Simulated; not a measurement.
Structure optimisation: thallium, omega (AlB2-type)

Level of theory: DFT, PBE, plane waves (420 eV) with PAW, scalar-relativistic.

k-point mesh 7×7×10, Fermi-Dirac smearing 0.1 eV, no spin polarisation. Cell and atoms relax.

Starting structure:

```yaml
crystal:
  lattice:
    - [5.4111348334, 0.0, 0.0]
    - [-2.7055674167, 4.686180229, 0.0]
    - [0.0, 0.0, 3.3170256529]
  atoms:
    - { symbol: Tl, position: [0.0, 0.0, 0.0] }
    - { symbol: Tl, position: [0.3333333333, 0.6666666667, 0.5] }
    - { symbol: Tl, position: [0.6666666667, 0.3333333333, 0.5] }
hamiltonian:
  xc: pbe
  pseudopotentials:
    kind: paw
    paw:
      Tl: "pseudopotentials/Tl.paw"
basis:
  ecutwfc: 420
  fft_grid_basis: typed
kpoints:
  mp_grid: { grid: [7, 7, 10], shift: [0, 0, 0] }
magnetization:
  spin_polarized: false
scf:
  occupations: { method: fermi_dirac, width: 0.1 }
relax:
  max_steps: 60
  f_tol: 0.01
  cell: {}
```

Question: The pressure at the start is 4.3 GPa. By how much does the volume change?

Answer: From 28.04 to 31.70 Å³ per atom, 13.1 %. The final cell has a = 5.633 Å, c = 3.462 Å (c/a = 0.615).

Question: How much energy does the relaxation gain?

Answer: 43.3 meV per atom.

The PBE relaxation behind this (3 atoms in its input) needed 30 s on one thread of Intel Xeon Platinum 8259CL (Skylake/Cascade Lake). Command: `dft run input.yaml --threads 1 --pin off --max-ram 3584MiB --backend cpu --events-out ev --progress --plain --runs-dir out`. The host was shared, and the program was a development build.
